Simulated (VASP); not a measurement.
# DyH (P1) in VASP: single point with PBE+U

Aim: the single point of DyH with PBE+U.

Everything below comes from runs of VASP 6.6.1. Logs are shortened: lines on timing, memory, paths and dates and some standing lists are left out, and cuts for length are marked.

## 1. Starting point

The typed cell holds 2 atoms: a = 3.539 Å, b = 3.484 Å, c = 3.589 Å, α = 56.34°, β = 60.65°, γ = 56.05°.

The cell was built by a generator and needn't be a form met in nature.

## 2. Single point, PBE+U, collinear spin, typed start

The input, INCAR:

```
PREC = Accurate
ENCUT = 520
EDIFF = 1E-6
ISMEAR = -1
SIGMA = 0.1
LREAL = False
LASPH = True
NELM = 150
ALGO = Normal
ISIF = 2
LWAVE = False
LCHARG = False
ISPIN = 2
MAGMOM = 5 0
LORBIT = 11
LMAXMIX = 6
LDAU = True
LDAUTYPE = 2
LDAUL = 3 -1
LDAUU = 3.92 0
LDAUJ = 0 0
LDAUPRINT = 1
GGA = PE
NBANDS = 22
```

The input, KPOINTS:

```
Automatic mesh
0
Gamma
  6 7 6
  0 0.5 0.5
```

The input, POSCAR:

```
DyH
1.0
    0.0605090000      2.4324010000      2.5702450000
    2.4641320000      0.1742530000      2.4565010000
    2.6092570000      2.4637830000      0.0291280000
Dy H
1 1
Direct
    0.0063360000      0.9599230000      0.0463120000
    0.5075400000      0.4708180000      0.5215730000
```

Potentials or basis: VASP PAW PBE potentials, release 64 (Dy, H).

Launch:

```bash
$ cat potpaw_PBE.64/Dy/POTCAR potpaw_PBE.64/H/POTCAR > POTCAR
$ mpirun -np 1 vasp_std > vasp.out
```

OUTCAR:

```text
PREC = Accurate
   ENCUT = 520
   EDIFF = 1E-6
   ISMEAR = -1
   LREAL = False
   LASPH = True
   NELM = 150
   ISIF = 2
   ISPIN = 2
   LORBIT = 11
   GGA = PE

 ion  position               nearest neighbor table
   1  0.006  0.960  0.046-
   2  0.508  0.471  0.522-

  LATTYP: Found a triclinic cell.
 ALAT       =     5.7901785354
 B/A-ratio  =     0.6016701872
 C/A-ratio  =     0.6216075884
 COS(alpha) =     0.0034822461
 COS(beta)  =     0.3065272347
 COS(gamma) =     0.8619330416

  Lattice vectors:

 A1 = (  -4.8677550000,   2.0838950000,  -2.3427570000)
 A2 = (  -2.4641320000,  -0.1742530000,  -2.4565010000)
 A3 = (  -2.5487480000,  -0.0313820000,   2.5411170000)

Analysis of symmetry for initial positions (statically):
=====================================================================
 Subroutine PRICEL returns:
 Original cell was already a primitive cell.

 Routine SETGRP: Setting up the symmetry group for a
 triclinic supercell.

 Subroutine GETGRP returns: Found  1 space group operations
 (whereof  1 operations were pure point group operations)
 out of a pool of  2 trial point group operations.

The static configuration has the point symmetry C_1 .

Analysis of symmetry for dynamics (positions and initial velocities):
=====================================================================
 Subroutine PRICEL returns:
 Original cell was already a primitive cell.

 Routine SETGRP: Setting up the symmetry group for a
 triclinic supercell.

 Subroutine GETGRP returns: Found  1 space group operations
 (whereof  1 operations were pure point group operations)
 out of a pool of  2 trial point group operations.

The dynamic configuration has the point symmetry C_1 .

Analysis of structural, dynamic, and magnetic symmetry:
=====================================================================
 Subroutine PRICEL returns:
 Original cell was already a primitive cell.

 Routine SETGRP: Setting up the symmetry group for a
 triclinic supercell.

 Subroutine GETGRP returns: Found  1 space group operations
 (whereof  1 operations were pure point group operations)
 out of a pool of  2 trial point group operations.

The overall configuration has the point symmetry C_1 .

 Subroutine INISYM returns: Found  1 space group operations
 (whereof  1 operations are pure point group operations),
 and found     1 'primitive' translations

----------------------------------------------------------------------------------------

                                     Primitive cell

  volume of cell :      29.4859

  direct lattice vectors                    reciprocal lattice vectors
     0.060509000  2.432401000  2.570245000    -0.205088269  0.214945779  0.190478090
     2.464132000  0.174253000  2.456501000     0.212361755 -0.227385630  0.210191338
     2.609257000  2.463783000  0.029128000     0.187456540  0.209753985 -0.202917858

[... 115 lines left out ...]
   IVDW    =     0    specifies the selected vdW correction
   LEPSILON=     F    determine dielectric tensor
   LRPA    =     F    only Hartree local field effects (RPA)
 spin polarized calculation
  energy-cutoff  :      520.00
  volume of cell :       29.49
 maximum number of plane-waves:       805
 NGX is ok and might be reduce to    28
   NGX = 13   NGY = 13   NGZ = 13

atom =   1  type =  1  l = 3

 onsite density matrix

spin component  1

  0.9954  0.0002  0.0017  0.0004 -0.0007  0.0001 -0.0000
  0.0002  0.9968 -0.0005  0.0001  0.0001 -0.0003  0.0001
  0.0017 -0.0005  0.9948  0.0000 -0.0007 -0.0001 -0.0003
  0.0004  0.0001  0.0000  0.9972  0.0001 -0.0002  0.0001
 -0.0007  0.0001 -0.0007  0.0001  0.9946 -0.0002 -0.0017
  0.0001 -0.0003 -0.0001 -0.0002 -0.0002  0.9955 -0.0000
 -0.0000  0.0001 -0.0003  0.0001 -0.0017 -0.0000  0.9964

spin component  2

  0.4827 -0.1628 -0.2798 -0.1351  0.1346  0.1168  0.2698
 -0.1628  0.1210 -0.0475  0.0652 -0.1747 -0.1134 -0.1251
 -0.2798 -0.0475  0.6948  0.0686  0.2887  0.1400 -0.0507
 -0.1351  0.0652  0.0686  0.0644 -0.0775 -0.0574 -0.0834
  0.1346 -0.1747  0.2887 -0.0775  0.3747  0.2248  0.1634
  0.1168 -0.1134  0.1400 -0.0574  0.2248  0.1471  0.1215
  0.2698 -0.1251 -0.0507 -0.0834  0.1634  0.1215  0.1900

 occupancies and eigenvectors

  o =  0.0044  v =  0.0000  0.0000  0.0000  0.0000  0.0000  0.0000  0.0000 -0.1959  0.0624 -0.0340 -0.1053  0.3814 -0.7770  0.4430      0.0000  0.0000  0.0000  0.0000  0.0000  0.0000  0.0000  0.0000  0.0000  0.0000  0.0000  0.0000  0.0000  0.0000
  o =  0.0092  v =  0.0000  0.0000  0.0000  0.0000  0.0000  0.0000  0.0000  0.1923  0.5025  0.2476 -0.7886 -0.1331 -0.0303 -0.0929      0.0000  0.0000  0.0000  0.0000  0.0000  0.0000  0.0000  0.0000  0.0000  0.0000  0.0000  0.0000  0.0000  0.0000
  o =  0.0114  v =  0.0000  0.0000  0.0000  0.0000  0.0000  0.0000  0.0000  0.4127  0.3366 -0.0490  0.2921  0.4978 -0.2024 -0.5829      0.0000  0.0000  0.0000  0.0000  0.0000  0.0000  0.0000  0.0000  0.0000  0.0000  0.0000  0.0000  0.0000  0.0000
  o =  0.0177  v =  0.0000  0.0000  0.0000  0.0000  0.0000  0.0000  0.0000 -0.1555  0.7136 -0.1506  0.2783  0.1435  0.3879  0.4420      0.0000  0.0000  0.0000  0.0000  0.0000  0.0000  0.0000  0.0000  0.0000  0.0000  0.0000  0.0000  0.0000  0.0000
  o =  0.0561  v =  0.0000  0.0000  0.0000  0.0000  0.0000  0.0000  0.0000  0.5092  0.1098  0.4718  0.3950 -0.4527 -0.2541  0.2839      0.0000  0.0000  0.0000  0.0000  0.0000  0.0000  0.0000  0.0000  0.0000  0.0000  0.0000  0.0000  0.0000  0.0000
  o =  0.9875  v =  0.0000  0.0000  0.0000  0.0000  0.0000  0.0000  0.0000  0.4065  0.0328 -0.8276 -0.0913 -0.3262 -0.1518  0.1046      0.0000  0.0000  0.0000  0.0000  0.0000  0.0000  0.0000  0.0000  0.0000  0.0000  0.0000  0.0000  0.0000  0.0000
  o =  0.9884  v =  0.0000  0.0000  0.0000  0.0000  0.0000  0.0000  0.0000 -0.5529  0.3285 -0.0700  0.1995 -0.5070 -0.3410 -0.4104      0.0000  0.0000  0.0000  0.0000  0.0000  0.0000  0.0000  0.0000  0.0000  0.0000  0.0000  0.0000  0.0000  0.0000
  o =  0.9931  v =  0.3705 -0.0998 -0.6888 -0.0179 -0.5124 -0.0974 -0.3256  0.0000  0.0000  0.0000  0.0000  0.0000  0.0000  0.0000      0.0000  0.0000  0.0000  0.0000  0.0000  0.0000  0.0000  0.0000  0.0000  0.0000  0.0000  0.0000  0.0000  0.0000
  o =  0.9935  v = -0.5568  0.1050  0.3390  0.0825 -0.6588  0.0013 -0.3512  0.0000  0.0000  0.0000  0.0000  0.0000  0.0000  0.0000      0.0000  0.0000  0.0000  0.0000  0.0000  0.0000  0.0000  0.0000  0.0000  0.0000  0.0000  0.0000  0.0000  0.0000
  o =  0.9954  v = -0.0458 -0.1391  0.0922 -0.0806  0.0157 -0.9791  0.0680  0.0000  0.0000  0.0000  0.0000  0.0000  0.0000  0.0000      0.0000  0.0000  0.0000  0.0000  0.0000  0.0000  0.0000  0.0000  0.0000  0.0000  0.0000  0.0000  0.0000  0.0000
  o =  0.9966  v =  0.4878  0.5978  0.3567 -0.4519 -0.0517 -0.0558 -0.2598  0.0000  0.0000  0.0000  0.0000  0.0000  0.0000  0.0000      0.0000  0.0000  0.0000  0.0000  0.0000  0.0000  0.0000  0.0000  0.0000  0.0000  0.0000  0.0000  0.0000  0.0000
  o =  0.9971  v =  0.3375 -0.6703  0.4246  0.0711  0.0944  0.0814 -0.4857  0.0000  0.0000  0.0000  0.0000  0.0000  0.0000  0.0000      0.0000  0.0000  0.0000  0.0000  0.0000  0.0000  0.0000  0.0000  0.0000  0.0000  0.0000  0.0000  0.0000  0.0000
  o =  0.9973  v =  0.0577  0.3911 -0.0533  0.7541  0.2954 -0.1487 -0.4035  0.0000  0.0000  0.0000  0.0000  0.0000  0.0000  0.0000      0.0000  0.0000  0.0000  0.0000  0.0000  0.0000  0.0000  0.0000  0.0000  0.0000  0.0000  0.0000  0.0000  0.0000
  o =  0.9977  v = -0.4421 -0.0025 -0.3030 -0.4565  0.4521 -0.0006 -0.5477  0.0000  0.0000  0.0000  0.0000  0.0000  0.0000  0.0000      0.0000  0.0000  0.0000  0.0000  0.0000  0.0000  0.0000  0.0000  0.0000  0.0000  0.0000  0.0000  0.0000  0.0000

 number of electron      21.0000001 magnetization       5.0781043

 Free energy of the ion-electron system (eV)
  ---------------------------------------------------
  ext. energy  EPLUGINS =         0.00000000
  ---------------------------------------------------
  free energy    TOTEN  =       -11.31726806 eV

  energy without entropy =      -11.26629323  energy(sigma->0) =      -11.29178064

 E-fermi :   3.8712     XC(G=0): -10.9948

 val. band max:        3.8555919092   @ k =   0.0000  -0.2143   0.0833
 cond. band min:       3.8817143196   @ k =   0.3333  -0.2143   0.0833
 fundamental gap:      0.0261224104
 Fermi energy:         3.8712389014

 spin component 1

 k-point     1 :      -0.0000    0.0714    0.0833
  band No.  band energies     occupation
      1     -44.1978      1.00000
      2     -19.5688      1.00000
      3     -19.4609      1.00000
      4     -19.3948      1.00000
      5      -3.9900      1.00000
      6      -3.5082      1.00000
[... 1193 lines left out ...]
     21      18.3261      0.00000
     22      21.9369      0.00000

 [... further k-points ...]

------------------------ aborting loop because EDIFF is reached ----------------------------------------

  FORCE on cell =-STRESS in cart. coord.  units (eV):
  Direction    XX          YY          ZZ          XY          YZ          ZX
  --------------------------------------------------------------------------------------
  -------------------------------------------------------------------------------------
  Total        0.1524771      0.8464000      0.1109273     -0.8049223     -0.5686380      0.3109957
  in kB        8.2851621     45.9909108      6.0274682    -43.7371334    -30.8981337     16.8985990
  external PRESSURE =      20.1011804 kB  Pullay stress =       0.0000000 kB

 VOLUME and BASIS-vectors are now :
 -----------------------------------------------------------------------------
  energy-cutoff  :      520.00
  volume of cell :       29.49
      direct lattice vectors                 reciprocal lattice vectors
     0.060509000  2.432401000  2.570245000    -0.205088269  0.214945779  0.190478090
     2.464132000  0.174253000  2.456501000     0.212361755 -0.227385630  0.210191338
     2.609257000  2.463783000  0.029128000     0.187456540  0.209753985 -0.202917858

 POSITION                                       TOTAL-FORCE (eV/Angst)
 -----------------------------------------------------------------------------------
      2.48660      0.29678      2.37569        -0.037508     -0.172899      0.031090
      2.55179      2.60162      2.47626         0.037508      0.172899     -0.031090
 -----------------------------------------------------------------------------------
    total drift:                                0.000182     -0.000027      0.000455

  FREE ENERGIE OF THE ION-ELECTRON SYSTEM (eV)
  ---------------------------------------------------
  free  energy   TOTEN  =       -11.3172680559 eV

  energy  without entropy=      -11.2662932269  energy(sigma->0) =      -11.29178064

 total charge

# of ion       s       p       d       f       tot
--------------------------------------------------
    1        2.132   5.806   0.759   9.038  17.735
    2        0.512   0.009   0.000   0.000   0.521
--------------------------------------------------
tot          2.644   5.815   0.759   9.038  18.255

 magnetization (x)

# of ion       s       p       d       f       tot
--------------------------------------------------
    1        0.008  -0.050   0.079   4.893   4.930
    2       -0.010   0.000   0.000   0.000  -0.009
--------------------------------------------------
tot         -0.002  -0.050   0.079   4.893   4.921
```

Wall time 12 min (1 thread of Intel Xeon Platinum 8488C (Sapphire Rapids), shared host); peak memory 0.3 GiB.

Results:

```
Free energy                                           : -11.3173 eV
Pressure                                              : 2.0 GPa
Largest force                                         : 0.180 eV/Å
Band gap on the k mesh                                : none (metal or under the smearing width)
Net moment                                            : 5.08 μB per cell
Site moments                                          : Dy +4.93; H -0.01 μB
Valence electrons inside the program's atomic spheres : Dy 17.73; H 0.52
```

Forces in eV/Å, atoms in the order of the input:
```
Dy  -0.038 -0.173  0.031
H    0.038  0.173 -0.031
```

Levels at points of the mesh, in eV from the Fermi level:
Spin up:
| k point | band 11 | band 12 | band 13 | band 14 | band 15 | band 16 |
| --- | --- | --- | --- | --- | --- | --- |
| (0.00, 0.07, 0.08) | -6.15 | -6.00 | 0.83 | 1.26 | 2.33 | 3.19 |
Spin down:
```
           k point  band 6  band 7  band 8  band 9  band 10  band 11
(0.00, 0.07, 0.08)   -3.60   -3.50    0.36    0.72     0.95     1.17
```

Eigenvalues of the final occupation matrices:
| site | spin | trace | eigenvalues |
| --- | --- | --- | --- |
| site 1 f | 1 | 6.97 | 0.99 0.99 1.00 1.00 1.00 1.00 1.00 |
| site 1 f | 2 | 2.07 | 0.00 0.01 0.01 0.02 0.06 0.99 0.99 |

Caveat: the k mesh is coarse (spacing up to 0.37 Å⁻¹), so the values aren't converged; the magnetic or orbital state may not be the lowest; spin-orbit coupling is left out, which moves the levels of the heavy elements. The state reached can hang on the start; a lower one may exist.
